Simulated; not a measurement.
What settings do to one calculation: F started in the widest void in wurtzite AlP, 17 atoms, charge 0

unnamed code (PAW, plane waves), atoms fixed. The base input:

```yaml
crystal:
  lattice:
    - [7.723336, 0.000000, 0.000000]
    - [0.000000, 6.688606, 0.000000]
    - [0.000000, 0.000000, 6.337990]
  atoms:
    - { symbol: Al, position: [0.994304, 0.334639, 0.004339], spin: 0.091 }
    - { symbol: Al, position: [0.518529, 0.338133, 0.000490], spin: 0.091 }
    - { symbol: Al, position: [0.239066, 0.813990, 0.986342] }
    - { symbol: Al, position: [0.746048, 0.836271, 0.002257], spin: 0.091 }
    - { symbol: Al, position: [0.251988, 0.156226, 0.511124] }
    - { symbol: Al, position: [0.996353, 0.656200, 0.491401], spin: 0.091 }
    - { symbol: Al, position: [0.754052, 0.169336, 0.477789], spin: 0.091 }
    - { symbol: Al, position: [0.505670, 0.669955, 0.488012] }
    - { symbol: P, position: [0.999451, 0.313196, 0.377899], spin: 0.091 }
    - { symbol: P, position: [0.498934, 0.339096, 0.379354], spin: 0.091 }
    - { symbol: P, position: [0.249583, 0.833012, 0.376616] }
    - { symbol: P, position: [0.749036, 0.843795, 0.358006], spin: 0.091 }
    - { symbol: P, position: [0.231589, 0.159970, 0.877485] }
    - { symbol: P, position: [0.992180, 0.664281, 0.900122], spin: 0.091 }
    - { symbol: P, position: [0.756809, 0.173187, 0.871108], spin: 0.091 }
    - { symbol: P, position: [0.483400, 0.664250, 0.875916] }
    - { symbol: F, position: [0.819948, 0.447058, 0.183465], spin: 0.091 }
kpoints:
  mp_grid: { grid: [2, 2, 2], shift: [0.5, 0.5, 0.5] }
hamiltonian:
  xc: pbesol
magnetization:
  spin_polarized: true
scf:
  occupations: { method: fermi_dirac, width: 0.01 }
output:
  forces: true
  eigenvalues: true
  stress: true
  populations: true
```

Command:

```sh
dft run in.yaml --threads 8 --pin off --max-ram 13300MiB --runs-dir r --events-out ev --progress --plain
```

It converged in 15 iterations and 2.6 s of wall time on a shared host; largest force component 2.36 eV/Å, pressure 3.02 GPa. The cutoff was the default, 420 eV. The base isn't a converged reference: it has few k points, and its atoms are unrelaxed. Each run below changes the keys shown and caps the iterations.

```
run                                                                               changed     ending  iterations  free energy less the base (meV per atom)  rms change of forces (eV/Å)  change of pressure (GPa)  wall time (s, shared host)
  2  accuracy low (cutoff and grids as in the base), initial_magnetization 1, max_iter 70  converged          15                                       0.0                        0.000                      0.00                       3 CPU
  3                                             ecutwfc 120 eV, accuracy low, max_iter 90  converged          16                                    5523.5                        0.656                      4.88                     0.7 CPU
  4                                                          n_extra_bands 4, max_iter 50  converged          14                                       0.0                        0.000                      0.00                     2.5 CPU
  5                                                  occupations tetrahedron, max_iter 90  converged          15                                       0.0                        0.000                      0.00                     2.9 CPU
  6                             width 0.2 eV, accuracy high, max_iter 50, total_charge -1  converged          13                                other zero                        0.748                     -1.11                       3 CPU
  7                                             xc_grid 2 (2 is the default), max_iter 80  converged          15                                       0.0                        0.000                      0.00                     2.4 CPU
  8                                                           ecutwfc 240 eV, max_iter 70  converged          13                                     383.4                        0.068                      0.28                     1.2 CPU
```

«Other zero»: another functional, charge or dispersion term moves the zero of energy, so the difference says nothing of accuracy.

Runs lost to time or memory, or doubtful for a known weakness of the program, are left out.

**Question.** Which changes leave the result alone, and which of the same physical model moves the forces most?

**Answer.** The forces move by under 0.002 eV/Å in runs 2, 4, 5, 7. Run 3 (ecutwfc 120 eV, accuracy low, max_iter 90) moves them most among the runs with the same functional, charge and dispersion term, by 0.656 eV/Å.

Hardware used for the timed runs behind this: 8 threads of Intel Xeon 6975P-C. The machines were shared, and the program was a development build.
